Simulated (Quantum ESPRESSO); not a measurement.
# Si3S in Quantum ESPRESSO: the effect of target pressure

The system is Si3S.

```xyz
4
Lattice="3.7817 0.0000 0.0000 -1.8909 3.2751 0.0000 0.0000 0.0000 6.1946" Properties=species:S:1:pos:R:3 pbc="T T T"
Si    1.2052    0.0000    3.9479
Si   -0.6026    1.0437    3.9479
Si    1.2883    2.2314    3.9479
S     0.0000    0.0000    5.4408
```

The cell was built by a generator and needn't be a form met in nature.

Alike in all runs:

* Program: Quantum ESPRESSO 7.5
* Task: phonons
* Functional: PBEsol
* Potentials or basis: GBRV 1.5 PBEsol
* Cutoff: 612 eV
* Density cutoff: 4898 eV
* k mesh: 4 × 4 × 2, shifted
* Occupations: fermi-dirac, width 0.05 eV
* Spin: no spin polarisation

Each run relaxes the cell or the atoms first.

| target pressure | relaxed volume (Å³/atom) | highest phonon frequency (cm⁻¹) |
| --- | --- | --- |
| 0 GPa | 19.69 | 443 |
| 2 GPa | ? | ? |
| 5 GPa | 17.69 | 470 |

What does the run with target pressure 2 GPa give?

Relaxed volume 18.69 Å³/atom; highest phonon frequency 453 cm⁻¹.

Caveats: all runs use coarse meshes; the mesh is thin for the phonons of a metal; some modes are imaginary; the layers were relaxed without a dispersion term, so their spacing and the soft interlayer modes are unreliable; this functional lacks dispersion, which binds the layers, so the pressure and a relaxed spacing across them are unreliable; the cell is more than 3 GPa from zero pressure, which shifts response properties (some runs).

Time and hardware: 3 timed runs behind this (PBEsol phonon) took 18 to 29 min of wall time each, on one thread of Intel Xeon at 2.5 GHz (Skylake/Cascade Lake). The hosts were shared with other jobs.
